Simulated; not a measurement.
CdS and its competing phases

Computed with DFT PBE, scalar-relativistic, plane waves, PAW. All cells share a 420 eV cutoff and Γ-centred k meshes spaced at most about 0.3 Å⁻¹ (2π included). No spin polarisation.

Formation energies are uncorrected and refer to the elements' standard structures at the same level.

These are static total energies at zero pressure. The reference form of S is held partly by dispersion forces, which this level lacks.

The competitors are the elements and 3 reference phases of this chemical system (from databases or known types: Cd2S, CdS, CdS2), relaxed at the same level; other known phases may be missing.

The candidate was reached from: 4-connected net, two elements alternating, changed on relaxing.

```
CELL_PARAMETERS angstrom
0.00000 2.74749 2.74749
2.74749 0.00000 2.74749
2.74749 2.74749 0.00000
ATOMIC_POSITIONS crystal
Cd 0.00000 0.00000 0.00000
S 0.50000 0.50000 0.50000
```

Task: Is it stable, and against what?

Result: Not the lowest form: another structure of the same formula lies lower. Its formation energy is -0.524 eV/atom. The lowest competing phase at this composition is this:

| phase | space group | source | share of atoms | ΔE_f (eV/atom) |
| --- | --- | --- | --- | --- |
| CdS | P6_3mc (No. 186) | COD | 1.0000 | -0.660 |

The candidate lies 136 meV/atom above this phase. The same end was reached from a Materials Project cell. It is metastable at best. Checks: no imaginary mode at Γ (other wave vectors untested). It has the rock salt type.
